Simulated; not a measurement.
Level of theory: DFT PBE, scalar-relativistic, plane waves, PAW. All cells share a 420 eV cutoff and Γ-centred k meshes spaced about 0.3 Å⁻¹ or finer (0.25 for metals, 2π included). No spin polarisation in the final relaxations.

All energies are static (0 K, no zero-point motion). All come from trial cells, and lower structures may exist.

Task: Which of these relaxed structures of ScAl3N3 is the lowest in energy?
A.

```
Sc Al N
1.0
     4.43850    0.00000    0.00000
     0.14232    4.66574    0.00000
     2.16499    2.20757    4.39999
Sc Al N
1 3 3
Direct
  0.14703 0.41023 0.59078
  0.37674 0.13927 0.12156
  0.60776 0.89453 0.60782
  0.87557 0.67714 0.09823
  0.73453 0.03045 0.84604
  0.99057 0.80874 0.34440
  0.25340 0.52526 0.89118
```

B.

```
Sc Al N
1.0
    -2.17185    2.17185    3.97591
     2.17185   -2.17185    3.97591
     2.17185    2.17185   -3.97591
Sc Al N
1 3 3
Cartesian
  0.0000 0.0000 5.5552
  0.0000 2.1718 3.6626
  2.1718 0.0000 3.6626
  0.0000 0.0000 1.7403
  0.0000 0.0000 7.7582
  0.0000 2.1718 1.6913
  2.1718 0.0000 1.6913
```

Result: A. It has space group P1 (No. 1); the next, B, with space group I4mm (No. 107), lies 105 meV/atom higher. Counting N atoms around Al and Sc (those within 1.25 times the shortest such distance or 1.15 times the sum of covalent radii; a plus sign parts nearer from farther groups; a slash parts the counts of unlike sites), the lowest has Sc 3, Al 3 and the next has Sc 5, Al 4/1+4.

With atoms moved at random, P1 came back. Without a clear test, and held by symmetry: I4mm. Some candidate types were left out of the draw beforehand, so a known form may be missing.

Run times: 4 of the runs behind this (inputs of 7 atoms; 1 unconverged or failed) lasted 49 s to 5.5 min of wall time each, on one thread of Arm Neoverse V1. Launch command: `dft run input.yaml --threads 1 --pin off --max-ram 2560MiB --backend cpu --events-out ev --progress --plain --runs-dir out`. The hosts were shared, so the times are rough. The program was a development build.
